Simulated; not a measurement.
Trial structure of HfAl3N4, not yet relaxed:

```cif
data_structure
_symmetry_space_group_name_H-M 'P-4m2'
_symmetry_Int_Tables_number 115
_cell_length_a 3.3636
_cell_length_b 3.3636
_cell_length_c 9.5137
_cell_angle_alpha 90.000
_cell_angle_beta 90.000
_cell_angle_gamma 90.000
_cell_volume 107.64
loop_
_atom_site_label
_atom_site_type_symbol
_atom_site_symmetry_multiplicity
_atom_site_Wyckoff_symbol
_atom_site_fract_x
_atom_site_fract_y
_atom_site_fract_z
_atom_site_occupancy
Hf1 Hf 1 d 0.00000 0.00000 0.50000 1
Al1 Al 1 a 0.00000 0.00000 0.00000 1
Al2 Al 2 f 0.50000 0.50000 0.25000 1
N1 N 2 g 0.50000 0.00000 0.12500 1
N2 N 2 g 0.00000 0.50000 0.37500 1
```

These are results of DFT PBE, scalar-relativistic, plane waves, PAW, not measurements. Plane waves to 420 eV, a k mesh through Γ of 6×6×2 on the computed 8-atom cell and Gaussian smearing (0.10 eV); no spin polarisation.

Energies over the elements count from the elements' standard structures at the same level (N₂ as a molecule), with no fitted energy shifts.

Question: Estimate its pressure, forces and energy as it stands.

Answer: The pressure is -14.5 GPa (the mean over three directions, positive in compression), the largest force is 1.90 eV/Å, and the energy is −1.04 eV/atom against the elements. The shortest distance is 2.06 Å.

Question: Is it a good guess?

Answer: A fair one: relaxing gains about 0.15 eV/atom (the start's value is from the coarse mesh, so the gain is rough) in 10 ionic steps and ends at −1.18 eV/atom on the finer mesh. The symmetry stays P-4m2 (No. 115). The volume per atom shrinks by 12.4 %, from 13.5 to 11.8 Å³. The shortest distance goes from 2.06 Å (Al–N and Hf–N) to 1.93 Å (Al–N). Conventional cell: a = 3.230 Å, c = 9.043 Å. Around Hf lie 4 N at 2.09 Å; Al on a site of symmetry -4m2 has 4 N at 1.93 Å; N on its first site has 4 Al at 1.93 Å; 2 more sites not described.

The last run used a 12×12×4 mesh (in the run's order of axes) for its 8-atom cell and Gaussian smearing of 0.10 eV. These runs have no spin–orbit coupling, which can matter for Hf. The relaxation can't lower the symmetry of the start, and the grade says only how near the guess is to its own end. A structure relaxed within its symmetry needn't be a true minimum.

Wall times with 8 atoms in the input, where recorded: PBE single point, 7.8 s; PBE cell relaxation (2 runs), 49 s to 1.8 min each. They ran on one thread of Intel Xeon Platinum 8259CL (Skylake/Cascade Lake). Launch command: `dft run input.yaml --threads 1 --pin off --max-ram 2560MiB --backend cpu --events-out ev --progress --plain --runs-dir out`. This isn't a like-for-like benchmark. The hosts were shared, so the times are rough. The program was a development build.
